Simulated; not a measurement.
The system is AgAu.

```xyz
2
Lattice="3.0574 0.0000 0.0000 0.0000 3.0574 0.0000 0.0000 0.0000 4.2953" Properties=species:S:1:pos:R:3 pbc="T T T"
Ag    0.0000    0.0000    0.0000
Au    1.5287    1.5287    2.1476
```

The cell was built by a generator and needn't be a form met in nature.

Program: an electronic-structure code. Alike in all runs: potentials or basis built-in PAW; no spin polarisation; cell as given. Hardware: 2 threads of Intel(R) Xeon(R) Processor @ 2.70GHz, with other jobs on the host.

Order these runs on this cell by their wall time, lowest first.
A. task single point; level PBE; k mesh 9 × 9 × 6; cutoff (eV) 420; smearing gaussian 0.012 eV; mesh quality not flagged
B. task single point; level r2SCANh; k mesh 5 × 5 × 3; cutoff (eV) 500; smearing fermi-dirac 0.05 eV; mesh quality coarse
C. task band structure; level r2SCAN; k mesh 9 × 9 × 6; cutoff (eV) 500; smearing fermi-dirac 0.05 eV; points for each segment of the path 14; mesh quality not flagged

A (1.8 s), C (8.2 s), B (24 s).

Caveats: some runs use coarse meshes.
